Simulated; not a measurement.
# CuS: all-electron results

```
Cu S
1.0
     3.61781    0.00000    0.00000
    -1.80891    3.13312    0.00000
     0.00000    0.00000    6.24670
Cu S
2 2
Direct
  0.33333 0.66667 0.00772
  0.66667 0.33333 0.50772
  0.33333 0.66667 0.36828
  0.66667 0.33333 0.86828
```

Atoms are numbered in the order listed.

The cell was built from the wurtzite type and relaxed in the same program, and has space group P6_3mc; it needn't be a known or the stable phase.

Methods: DFT, PBE, all-electron LAPW, scalar-relativistic; DFT, PBE, PAW with the program's default frozen-core files, scalar-relativistic.

For LAPW: a Γ-centred 10×10×6 k mesh, Fermi–Dirac smearing of 0.03 eV, basis error target 1 meV/atom, no spin polarisation. PAW takes a cutoff of 420 eV at this cell. The runs share mesh, smearing and spin set-up. Values come from LAPW unless marked.

* Band gap: none: bands cross the Fermi level, a metal
* Density of states at the Fermi level (0.2 eV bin): 3.38 states/eV per cell
* Löwdin charges (with 0.37 e of the cell spilling out of the atomic basis, so their sizes and signs hang on that basis): Cu1 0.81, S3 -0.62 e
* Bader charges (from the PAW run): Cu1 +0.60, S3 -0.60 e
* Volume per atom: 17.70 Å³
* Pressure at this cell: 0.02 GPa

Of two timed runs behind this (inputs of 4 atoms), the shorter took 54 s of wall time and the longer 2.4 min, on one thread (processor not recorded). The program was a development build.
